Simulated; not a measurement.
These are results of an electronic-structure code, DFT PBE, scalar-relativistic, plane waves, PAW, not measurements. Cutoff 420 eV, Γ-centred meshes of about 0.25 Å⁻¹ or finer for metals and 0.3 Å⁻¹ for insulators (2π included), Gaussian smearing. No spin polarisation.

Relaxed structures of MgSi4N2, with energies over the first row. Coordination counts Mg or Si atoms around N (for each partner element, those within 1.25 times its shortest distance or 1.15 times the sum of covalent radii, where it is the nearest in units of that sum or under 1.3).

```
#    form                   sites  V (Å³/atom)  coordination  ΔE (meV/atom)
1  I4/mmm      Mg 2a; Si 8j; N 4d         13.3           N 4              0
2   P-3m1  Mg 1a; Si 2d, 2d; N 2d         12.4           N 4              7
```

A further structure, relaxed alike:

```
CELL_PARAMETERS angstrom
-1.78093 3.29798 4.49499
1.78093 -3.29798 4.49499
1.78093 3.29798 -4.49499
ATOMIC_POSITIONS crystal
Mg 0.00000 0.00000 0.00000
Si 0.49538 0.67817 0.81721
Si 0.50462 0.32183 0.18279
Si 0.86097 0.67817 0.18279
Si 0.13903 0.32183 0.81721
N 0.78869 0.50000 0.28869
N 0.21131 0.50000 0.71131
```

Problem. Place it among the others.

Solution. It is the lowest, 224 meV/atom below row 1, with space group Immm (No. 71) and 15.1 Å³/atom. Counting Mg or Si atoms around N, this cell and row 1 both have N 4. This cell holds Si–Si nets (shortest 2.37 Å); row 1 holds Si–Si units of three or more atoms (shortest 2.33 Å). Mg has 4 N at 2.26 Å; Si has 1 N at 1.75 Å and 3 Si at 2.37–2.41 Å; around N lie 2 Si at 1.75 Å and 2 Mg at 2.26 Å.

For metals, differences of a few meV/atom aren't resolved. Trial moments fell under 0.15 μB along the way in Immm, I4/mmm and P-3m1; another start might hold them. With atoms moved at random, the further cell came back. Row 1 and row 2 had no clear such test and can be saddle points. Some structure types and database cells were kept out of the candidates from the start, so a known form may be missing.

Wall times, where recorded: PBE single point (6 runs, 7 atoms), 9.9 to 32 s each on one thread; PBE cell relaxation (3 runs, 7 atoms), 45 s to 2.4 min each on one thread; PBE phonon run, 24 min on 3 threads. They ran on Arm Neoverse V1. Launch command of the longest: `dft run input.yaml --threads 3 --pin off --max-ram 7680MiB --backend cpu --events-out ev --progress --plain --runs-dir out`. This isn't a like-for-like benchmark. The hosts were shared, so the times are rough. The program was a development build.
